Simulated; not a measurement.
How far is this Cd₄Te₃Se from the hull?

The calculation used DFT PBE, scalar-relativistic, plane waves, PAW. Settings: cutoff 420 eV, Γ-centred meshes spaced at most about 0.3 Å⁻¹ (2π included), Gaussian smearing. No spin polarisation.

Energies over the elements count from the elements' standard structures at the same level, with no fitted energy shifts.

Temperature and zero-point effects are left out. Spin–orbit coupling, which can matter for Te, is left out. The reference forms of Se and Te are held partly by dispersion forces, which this level lacks.

The competitors are the elements and 8 reference phases of this chemical system (from databases or known types: Cd2TeSe, Cd4Te3Se, Cd4TeSe3, CdSe, CdSe2, CdTe, TeSe, TeSe2), relaxed at the same level; other known phases may be missing.

The candidate was reached from: Te and Se ordered on wurtzite sites.

Space group P3m1 (No. 156). a = 4.605 Å, b = 4.605 Å, c = 15.072 Å, α = 90.00°, β = 90.00°, γ = 120.00°
```tsv
atom	site	symmetry	x	y	z
Cd	1c	3m.	0.6667	0.3333	0.2393
Cd	1c	3m.	0.6667	0.3333	0.7540
Cd	1b	3m.	0.3333	0.6667	0.4969
Cd	1b	3m.	0.3333	0.6667	0.0111
Te	1c	3m.	0.6667	0.3333	0.4300
Te	1c	3m.	0.6667	0.3333	0.9440
Te	1b	3m.	0.3333	0.6667	0.6870
Se	1b	3m.	0.3333	0.6667	0.1894
```

Q: Where does it stand against these competitors?

A: Not stable. Its formation energy is -0.491 eV/atom. The lowest competing mixture at this composition is this:

```tsv
phase	space group	source	share of atoms	ΔE_f (eV/atom)
CdSe	F-43m (No. 216)	Materials Project	0.2500	-0.633
CdTe	F-43m (No. 216)	COD	0.7500	-0.464
```

The mixture lies at -0.506 eV/atom, and the candidate lies 15 meV/atom above it. The candidate matches no cell in the subsets of the Crystallography Open Database and the Materials Project at hand. Such a margin is small enough for a metastable phase. Whether it is a true minimum wasn't tested by phonons.
